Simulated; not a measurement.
# Structure search for ZrTa3N4

Computed with DFT PBE, scalar-relativistic, plane waves, PAW. Settings: cutoff 420 eV, Γ-centred meshes spaced at most about 0.3 Å⁻¹, and about 0.25 Å⁻¹ or finer for metals (2π included), Gaussian smearing. No spin polarisation.

Energies over the elements count from the elements' standard structures at the same level (N₂ as a molecule), with no fitted energy shifts.

All energies are static (0 K, no zero-point motion). The comparison covers the computed candidates alone. The k mesh leaves some 4 meV/atom of noise in the energy of each metallic cell. Spin–orbit coupling, which can matter for Ta, is left out. A magnetic state wasn't ruled out in cells without spin, among them P-6m2 at 11.2 Å³/atom, P-6m2 at 11.3 Å³/atom, P-3m1, R-3m, Pmmm and others.

Invented guesses were relaxed alike, and ends that match in structure were merged. ΔE counts from the first row. Coordination counts N atoms around Ta and Zr (those within 1.25 times the shortest such distance or 1.15 times the sum of covalent radii).

```tsv
#	reached from	type and space group	atoms	Å³/atom	coordination	ΔE (meV/atom)	gap on mesh (eV)
1	a cell proposed by chemical analogy	P-6m2 (No. 187)	8	11.2	Zr 6, Ta 6	0	0.00
2	a cell proposed by chemical analogy	P-6m2 (No. 187)	8	11.3	Zr 6, Ta 6	19	0.00
3	a cell proposed by chemical analogy	P-3m1 (No. 164)	8	11.3	Zr 6, Ta 6	83	0.00
4	a cell proposed by chemical analogy	R-3m (No. 166)	8	11.1	Zr 6, Ta 6	102	0.00
5	Sm3DyS4 type (Pmmm)	Pmmm (No. 47)	8	11.1	Zr 6, Ta 6	112	0.00
6	Li3NbO4 type (I4/mmm)	I4/mmm (No. 139)	8	11.1	Zr 6, Ta 6	119	0.00
```

The lowest: Space group P-6m2 (No. 187), hexagonal, a = 2.987 Å, c = 11.637 Å. Zr is surrounded by 6 N at 2.32 Å, 2 Ta at 2.93 Å and 6 Zr at 2.99 Å; Ta on a site of symmetry -6m2 has 6 N at 2.24 Å and 8 Ta at 2.89–2.99 Å; around Ta on a site of symmetry 3m lie 6 N at 2.20–2.26 Å, 7 Ta at 2.89–2.99 Å and 1 Zr at 2.93 Å; N on its first site is surrounded by 6 Ta at 2.24–2.26 Å; around N on its second site lie 3 Ta at 2.20 Å and 3 Zr at 2.32 Å. Its energy over the elements is −1.17 eV/atom. A negative formation energy is needed for stability but isn't enough: competing phases decide. An observed structure of this formula, if there is one, may be missing.

```xyz
8
Lattice="2.9874 0.0000 0.0000 -1.4937 2.5871 0.0000 0.0000 0.0000 11.6370" Properties=species:S:1:pos:R:3 pbc="T T T"
Zr    0.0000    0.0000    0.0000
Ta    0.0000    0.0000    5.8185
Ta    0.0000    0.0000    8.7057
Ta    0.0000    0.0000    2.9313
N     0.0000    1.7248    7.2521
N     0.0000    1.7248    4.3849
N     0.0000    1.7248   10.0790
N     0.0000    1.7248    1.5580
```

The second: Space group P-6m2 (No. 187), hexagonal, a = 5.988 Å, c = 2.901 Å. Zr is surrounded by 6 N at 2.30 Å, 2 Zr at 2.90 Å and 6 Ta at 2.99 Å; Ta is surrounded by 6 N at 2.23–2.27 Å, 6 Ta at 2.90–3.02 Å and 2 Zr at 2.99 Å; N on a site of symmetry mm2 is surrounded by 4 Ta at 2.23 Å and 2 Zr at 2.30 Å; N on a site of symmetry -6m2 has 6 Ta at 2.27 Å. Counting N atoms around Ta and Zr, the first and the second both have Zr 6, Ta 6. Cells relaxed within their symmetry can be saddle points. Some candidate types were left out of the draw beforehand, so a known form may be missing.
